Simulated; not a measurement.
# What a trial cell of AuBr3 relaxes into

The calculation used DFT PBE, scalar-relativistic, plane waves, PAW. Cutoff 420 eV, Γ-centred k mesh, Gaussian smearing, no spin polarisation in the final step.

The start puts AuBr3 on the ReO3 structure type (Pm-3m, No. 221), with Au in place of Re, Br in place of O, at a guessed volume.

```
CELL_PARAMETERS angstrom
5.13793 0.00000 0.00000
0.00000 5.13793 0.00000
0.00000 0.00000 5.13793
ATOMIC_POSITIONS crystal
Au 0.00000 0.00000 0.00000
Br 0.50000 0.00000 0.00000
Br 0.00000 0.50000 0.00000
Br 0.00000 0.00000 0.50000
```

Cell and atoms relax at zero pressure; the relaxation can't lower the symmetry of the start.

The zero of energy is the elements' standard structures at the same level; no fitted shifts are applied.

Question: Describe the relaxed structure.

Answer: It keeps Pm-3m (No. 221). The result has the ReO3 structure. Conventional cell: a = 5.273 Å. Around Au lie 6 Br at 2.64 Å; around Br lie 2 Au at 2.64 Å.

```
Au Br
1.0
     5.27315    0.00000    0.00000
     0.00000    5.27315    0.00000
     0.00000    0.00000    5.27315
Au Br
1 3
Cartesian
  0.0000 0.0000 0.0000
  2.6366 0.0000 0.0000
  0.0000 2.6366 0.0000
  0.0000 0.0000 2.6366
```

Question: What are its volume, energy, density and gap?

Answer: The volume per atom is 36.66 Å³. The density is 4.95 g/cm³ and the energy over the elements is 0.05 eV/atom. The gap on the 10×10×10 mesh is 0 eV (a metal).

The final run used a 10×10×10 mesh on its 4-atom cell and 0.10 eV smearing. The k mesh leaves about 4 meV/atom of noise in metals. Spin–orbit coupling is left out. Symmetry constrained the relaxation, so the result can be a saddle point.

Cost: 3 runs of about 0.64 core-minutes in all, on Intel Xeon 6975P-C (Granite Rapids) (shared hosts).